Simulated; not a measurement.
Level of theory: DFT PBE, scalar-relativistic, plane waves, PAW. All cells share a 420 eV cutoff and Γ-centred k meshes spaced at most about 0.3 Å⁻¹ (about 0.25 or finer for metals, 2π included). No spin polarisation.

These are static total energies at zero pressure.

Two forms of GeF5 were relaxed alike.

1.

```cif
data_structure
_symmetry_space_group_name_H-M 'R-3m:H'
_symmetry_Int_Tables_number 166
_cell_length_a 5.5788
_cell_length_b 5.5788
_cell_length_c 7.8040
_cell_angle_alpha 90.000
_cell_angle_beta 90.000
_cell_angle_gamma 120.000
_cell_volume 210.34
loop_
_atom_site_label
_atom_site_type_symbol
_atom_site_symmetry_multiplicity
_atom_site_Wyckoff_symbol
_atom_site_fract_x
_atom_site_fract_y
_atom_site_fract_z
_atom_site_occupancy
Ge1 Ge 3 a 0.00000 0.00000 0.00000 1
F1 F 9 d 0.16667 0.33333 0.83333 1
F2 F 6 c 0.33333 0.66667 0.07598 1
```

2.

```cif
data_structure
_symmetry_space_group_name_H-M 'P-62m'
_symmetry_Int_Tables_number 189
_cell_length_a 5.8512
_cell_length_b 5.8512
_cell_length_c 2.6714
_cell_angle_alpha 90.000
_cell_angle_beta 90.000
_cell_angle_gamma 120.000
_cell_volume 79.21
loop_
_atom_site_label
_atom_site_type_symbol
_atom_site_symmetry_multiplicity
_atom_site_Wyckoff_symbol
_atom_site_fract_x
_atom_site_fract_y
_atom_site_fract_z
_atom_site_occupancy
Ge1 Ge 1 b 0.00000 0.00000 0.50000 1
F1 F 3 f 0.76785 0.00000 0.00000 1
F2 F 2 d 0.66667 0.33333 0.50000 1
```

Question: Which form is favoured at zero pressure, and by what margin per atom?

Answer: Cell 1 is lower, by 192 meV/atom. Cell 1 has space group R-3m (No. 166), 11.7 Å³/atom and no gap on its mesh; cell 2 has space group P-62m (No. 189), 13.2 Å³/atom and no gap. Counting F atoms around Ge (those within 1.25 times the shortest such distance or 1.15 times the sum of covalent radii, 1.27 where that leaves under three), cell 1 and cell 2 both have Ge 6. Cell 1 holds F–F pairs (shortest 1.42 Å); in cell 2 the shortest F–F distance is 2.35 Å. Both come from invented guesses.

Weakly bound directions are ill-defined at this level, which has no dispersion term (P-62m), and this can change margins and order among such cells. In R-3m, P-62m an odd number of electrons in the primitive cell allows no gap without spin; a larger cell or a magnetic state could open one. A magnetic state wasn't ruled out in cells without spin, among them R-3m, P-62m. Cells relaxed within their symmetry can be saddle points.
